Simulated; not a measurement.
## zincblende-structured ScBi

Computed with an electronic-structure code (plane waves, PAW, 420 eV cutoff): PBE, scalar-relativistic, no spin polarisation, Γ-centred 10×10×10 mesh, 0.05 eV Gaussian smearing. The datasets are the program's generated set soft_2.

```
Sc Bi
1.0
     0.00000    3.36946    3.36946
     3.36946    0.00000    3.36946
     3.36946    3.36946    0.00000
Sc Bi
1 1
Direct
  0.00000 0.00000 0.00000
  0.25000 0.25000 0.25000
```

The start was a prototype's sites filled with these elements, not a measured cell.

Problem. Which orbitals make up the states within about 0.6 eV of each band edge?

Solution. Valence edge: Bi 6p 66 %, Sc 3d 33 %. Conduction edge: Sc 3d 96 %. Shares are among the projected shells; the gap is 1.35 eV.

Density of states (tetrahedra, averaged over 0.3 eV; states/eV per cell of 2 atoms; energy in eV from the Fermi level):

```csv
E (eV),DOS
-2.80,0.0
-2.50,1.5
-2.20,3.9
-1.90,0.8
-1.60,1.4
-1.30,1.9
-1.00,3.7
-0.70,6.7
-0.40,0.0
-0.10,0.0
0.20,0.0
0.50,0.0
0.80,1.9
1.10,2.6
1.40,7.9
1.70,5.8
2.00,2.8
2.30,3.4
2.60,3.8
2.90,2.4
3.20,1.4
3.50,0.8
3.80,0.6
4.10,0.8
4.40,1.7
4.70,1.6
5.00,1.5
```

Formal charges Sc³⁺, Bi³⁻ balance and leave closed shells on every ion, so a band insulator is expected, and the gap is 1.35 eV.

Spin–orbit coupling, left out here, shifts 6p levels by as much as this gap and could close it. The valence edge mixes anion p with metal states, so the bond is partly covalent and the gap isn't a plain transfer from Bi to Sc.

Kohn–Sham gaps of semilocal functionals lie under measured ones, often by a third or more. Scalar-relativistic only: spin–orbit splittings of the heavy atoms' levels are missing.

Run time: the PBE single point behind this (2 atoms in its input) needed 29 s on 2 threads of Arm Neoverse V2, with a peak memory of 0.42 GiB. The command was `dft run input.yaml --threads 2 --pin off --max-ram 2662MiB --backend cpu --events-out ev --progress --plain --runs-dir out`. The host was shared, and the program was a development build.
